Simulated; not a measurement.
**What a change of settings does to a run on FeN**

The cell was built from the rocksalt type and relaxed in the same program; it needn't be a known or the stable phase. The listed cell was then made from it by scaling, straining or moving an atom.

First run: DFT, PBE, all-electron PAW with datasets made for the crystal, scalar-relativistic.

Command: `dft run input.yaml --threads 1 --pin off --max-ram 3072MiB --backend cpu --events-out ev --progress --plain --runs-dir out` The run took about 34 s on 1 thread of a shared machine.

```yaml
crystal:
  lattice:
    - [0.0, 2.0414143011, 2.0414143011]
    - [2.0414143011, 0.0, 2.0414143011]
    - [2.0414143011, 2.0414143011, 0.0]
  atoms:
    - { symbol: Fe, position: [0.0, 0.0, 0.0], spin: 3.0 }
    - { symbol: "N", position: [0.5, 0.5, 0.5] }
magnetization:
  spin_polarized: true
kpoints:
  mp_grid: { grid: [14, 14, 14] }
scf:
  occupations: { method: fermi_dirac, width: 0.05 }
hamiltonian:
  xc: pbe
  pseudopotentials: { kind: all_electron, datasets: crystal }
output:
  forces: true
  stress: true
  eigenvalues: true
  efg: { contact_densities: true }
```

Result: converged; pressure -2.16 GPa; moment 2.39 μB; 10 SCF iterations.

The input is then changed:

```diff
@@ -10,5 +10,5 @@
   spin_polarized: true
 kpoints:
-  mp_grid: { grid: [14, 14, 14] }
+  mp_grid: { grid: [7, 7, 7] }
 scf:
   occupations: { method: fermi_dirac, width: 0.05 }
@@ -21,3 +21,4 @@
   eigenvalues: true
   efg: { contact_densities: true }
+accuracy: low
```

Question: What does the second run give?

Answer: It was refused before any iteration. The program says:
```
Error: hamiltonian.pseudopotentials.datasets: crystal, beside a feature not held to (accuracy, as the run sets its own cutoffs) — the datasets of this kind: all_electron run are made for its crystal, and no such run has been held to what stands beside, or a reason given rules it out; change each as told or leave it out, or set another kind (and leave the keys of all_electron out)
```
